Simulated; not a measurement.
**LaP in the WC-type structure**

Level of theory: DFT, r²SCAN, scalar-relativistic, no spin polarisation; plane waves to 500 eV with PAW datasets, 10×10×10 k-mesh, Gaussian smearing of 0.05 eV; PAW files: the program's generated set soft_2.

```xyz
2
Lattice="4.1353 0.0000 0.0000 -2.0677 3.5813 0.0000 0.0000 0.0000 3.7823" Properties=species:S:1:pos:R:3 pbc="T T T"
La    0.0000    0.0000    0.0000
P     2.0677    1.1938    1.8911
```

The start was a prototype's sites filled with these elements. The Crystallography Open Database lists the compound in space group Fm-3m (rock salt), so this is a trial structure.

The cell has space group P-6m2 (read at 0.01 Å). In it the stress is 0.05, 0.05, 0.05, 0.00, 0.00, 0.00 GPa and the largest force component 0.000 eV/Å. Each change below starts from this cell, without further relaxation. Stress is in GPa, positive in compression, in the order xx, yy, zz, yz, xz, xy; energies are counted from the cell above.

Question: What happens when atom 2 (P) is moved by 0.08 Å along y?

Answer: The energy changes by 10.1 meV per cell, and the force on it along the shift is -0.262 eV/Å (−F/u = 3.27 eV/Å²). Stress: -0.38, 0.59, 0.26, 0.00, 0.00, 0.00. The gap on the mesh goes from 0.05 eV (close to the smearing width) to 0.01 eV (close to the smearing width).
```
atom  Fx (eV/Å)      Fy     Fz
 La1      0.000   0.262  0.000
  P2      0.000  -0.262  0.000
```
In a harmonic crystal the energy would rise by −½F·u = ½ × 3.27 × 0.08² eV = 10.5 meV, close to the run's value; the rest is anharmonic or numerical.

Question: A single strain component, atoms carried along, gave the stress 0.08, 0.08, 0.07, -0.19, 0.00, 0.00. Which component, and about how large?

Answer: An engineering strain of 2 % in yz; the energy changes by 0.6 meV per cell.

Question: All atoms and the cell are disturbed at random:
```xyz
2
Lattice="4.0866 0.0137 0.0033 -2.0314 3.6021 -0.0231 0.0030 -0.0227 3.7738" Properties=species:S:1:pos:R:3 pbc="T T T"
La   -0.0083    0.0134    0.0124
P     2.0570    1.1851    1.8690
```
Give the energy change, the stress and the forces.

Answer: 6.3 meV per cell; stress 1.35, -0.28, 0.71, 0.14, -0.05, -0.32 GPa. The gap on the mesh goes from 0.05 eV (close to the smearing width) to 0.15 eV (close to the smearing width).
```
atom  Fx (eV/Å)      Fy      Fz
 La1      0.072  -0.126  -0.024
  P2     -0.072   0.126   0.024
```

For elements this heavy, spin–orbit coupling would shift levels and gaps; it isn't included here.

Cost: 4 timed runs behind this (r2SCAN single point; inputs of 2 atoms) took 20 to 41 s of wall time each, on 2 threads of Arm Neoverse V2. Launch command: `dft run input.yaml --threads 2 --pin off --max-ram 2662MiB --backend cpu --events-out ev --progress --plain --runs-dir out`. The hosts were shared with other jobs. The program was a development build.
